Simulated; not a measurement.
Put BP in P6_222 (No. 180): B on 3d; P on 3c. The guess for BP was made by a generator: 4-connected net, two elements alternating.

These are results of DFT PBE, scalar-relativistic, plane waves, PAW, not measurements. Cutoff 420 eV, Γ-centred mesh, Gaussian smearing, no spin polarisation.

Formation energies are uncorrected and refer to the elements' standard structures at the same level. The references include black phosphorus.

Task: Predict the relaxed structure.

Result:

Space group P6_222 (No. 180). a = 3.279 Å, b = 3.279 Å, c = 6.995 Å, α = 90.00°, β = 90.00°, γ = 120.00°
```
atom  site  symmetry       x       y       z
   B    3d       222  0.0000  0.5000  0.1667
   P    3c       222  0.5000  0.5000  0.3333
```

Around B lie 4 P at 2.01 Å; P is surrounded by 4 B at 2.01 Å. Another local minimum with the same sites may exist.

Task: Where does its energy lie, and is it a metal?

Result: The formation energy is +0.06 eV/atom. The gap on the 12×12×6 mesh of the 6-atom cell is 0.04 eV by band count, less than the smearing, so the run treats it as a metal. The separate elements lie lower, so it is unstable against them.

The last run used Gaussian smearing of 0.10 eV. The reference form of P is held partly by dispersion forces, which this level lacks. Symmetry constrained the relaxation, so the result can be a saddle point. Another cell of BP relaxed alike, in P3_121, lies 0.30 eV/atom lower, so this cell isn't the stable form at this level.

Wall times, where recorded: PBE single point (6 atoms), 2.5 s; PBE cell relaxation (3 runs, 6 to 12 atoms), 22 to 97 s each. They ran on one thread of Arm Neoverse N1 or Arm Neoverse V1. Launch command: `dft run input.yaml --threads 1 --pin off --max-ram 2560MiB --backend cpu --events-out ev --progress --plain --runs-dir out`. Each time covers all that its run computed. The hosts were shared with other jobs. The program was a development build.
